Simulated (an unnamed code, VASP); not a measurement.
# V: VASP beside the unnamed code

```
CELL_PARAMETERS angstrom
2.93794 0.00000 0.00000
-1.46897 2.54433 0.00000
0.00000 0.00000 8.00170
ATOMIC_POSITIONS crystal
V 0.00000 0.00000 0.25000
V 0.00000 0.00000 0.75000
V 0.33333 0.66667 0.75000
V 0.66667 0.33333 0.25000
```

Alike in both runs: task relaxation of cell and atoms; functional PBE; k mesh 6 × 6 × 2; occupations gaussian, width 0.1 eV; no spin polarisation.

|  | VASP | unnamed code |
| --- | --- | --- |
| version | VASP 6.6.1 | unnamed code |
| potentials or method | VASP PAW PBE potentials, release 64 (V_sv) | scalar-relativistic, plane waves, PAW |
| plane-wave cutoff (eV) | 600 | 420 |
| valence electrons in the cell | 52 | 52 |

|  | VASP | unnamed code | unnamed code less VASP |
| --- | --- | --- | --- |
| gap on the k mesh at the Fermi level, each at its own relaxed structure (eV) | none | none | - |
| relaxed volume (Å³/atom) | 15.65 | 15.59 | -0.056 |
| relaxed cell length with the largest relative difference (Å) | 4.104 | 4.044 | -0.0596 |
| energy change over the relaxation (meV/atom) | -5004 | -4239 | +765.0 |

A gap of «none» marks a metal or a gap that the smearing closes.

Caveats: the k mesh is coarse (spacing up to 0.41 Å⁻¹), so the values aren't converged.
